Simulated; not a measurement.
# Zone-centre phonons of BeCl2 at 4.7 GPa: input and output

Method: DFT PBE, scalar-relativistic, plane waves, PAW.

Launched with:
```bash
dft run input.yaml --threads 1 --pin off --max-ram 1228MiB --backend cpu --events-out ev --progress --plain --runs-dir out
```

Input (bare energies are in eV):
```yaml
crystal:
  lattice:
    - [0.0, 2.9328, 2.9328]
    - [2.9328, 0.0, 2.9328]
    - [2.9328, 2.9328, 0.0]
  atoms:
    - { symbol: Be, position: [0.0, 0.0, 0.0] }
    - { symbol: Cl, position: [0.25, 0.25, 0.25] }
    - { symbol: Cl, position: [0.75, 0.75, 0.75] }
basis:
  ecutwfc: 420
kpoints:
  mp_grid: { grid: [8, 8, 8] }
hamiltonian:
  xc: pbe
scf:
  occupations: { method: fixed }
output:
  eigenvalues: true
phonons:
  method: dfpt
  dielectric: true
  rigid_motions: translations
  eigenvectors: true
```

The end of the output:
```
--- Phonons (Γ-DFPT): 2 representative perturbations + reference, on 95 of 512 k-points (Σ response iterations 6) ---
  k mesh reduced under 4 symmetry operations, with k and −k counted as one. Each operation leaves every solved perturbation unchanged. A smaller set is not considered because the run solves the response ...
  ASR residual: 1.332e-4 → 0.000e0 eV/Å²; symmetrization residual: 9.159e-7 eV/Å²
  ASR residual per site (eV/Å²): 1.33e-4 2.29e-5 2.29e-5
  Γ frequencies (cm⁻¹): -293.15 -293.15 -293.15 0.00 0.00 0.00 234.28 234.28 234.28
  ε∞ (high-frequency dielectric tensor):
        4.560716     0.000000     0.000000
        0.000000     4.560716    -0.000000
        0.000000    -0.000000     4.560716
  softest optical mode at Γ: -293.15 cm⁻¹; the repairs (sum rule, projections) moved no ω² at Γ by more than (2.07 cm⁻¹)²
  Born effective charges Z* (e; rows j = field, columns β = displacement):
    site 0:
         2.91624   -0.00000   -0.00000
         0.00000    2.91624   -0.00000
         0.00000   -0.00000    2.91624
    site 1:
        -1.45812   -0.00000    0.00000
         0.00000   -1.45812    0.00000
        -0.00000   -0.00000   -1.45812
    site 2:
        -1.45812    0.00000   -0.00000
        -0.00000   -1.45812   -0.00000
        -0.00000    0.00000   -1.45812
  Z* charge neutrality: 5.363e-4 e pre-enforcement
  solved inside a basis spanned on kpoints, on 8×8×8 k-points, its susceptibility summed on 12×12×12: ε∞ is read to err by 1.1e-2, Z* by 9.7e-3 e (field_mesh: kpoints solves on kpoints); Z* is corrected for ...
  optical modes at Γ without the LO–TO term, one row a degenerate level:
      ω (cm⁻¹) modes IR ((D/Å)²/amu)
       -293.15      3            73.6150
        234.28      3             0.0000
  optical modes at Γ + LO–TO along q̂ = [1.0000, 0.0000, 0.0000]:
      ω (cm⁻¹) modes IR ((D/Å)²/amu)
       -293.15      2            49.0767
        234.28      3             0.0000
        376.19      1            24.5383
  optical modes at Γ + LO–TO along q̂ = [0.0000, 1.0000, 0.0000]:
      ω (cm⁻¹) modes IR ((D/Å)²/amu)
       -293.15      2            49.0767
        234.28      3             0.0000
        376.19      1            24.5383
  optical modes at Γ + LO–TO along q̂ = [0.0000, 0.0000, 1.0000]:
      ω (cm⁻¹) modes IR ((D/Å)²/amu)
       -293.15      2            49.0767
        234.28      3             0.0000
        376.19      1            24.5383
```

Time: 45 s on 1 thread of AMD EPYC 7R43 64-Core Processor (Zen 3) (shared host), peak memory 0.56 GiB.

Its imaginary modes show that this cell, the ideal cubic fluorite prototype, isn't a minimum of the energy.

Negative frequencies stand for imaginary ones: the cell is unstable against these modes.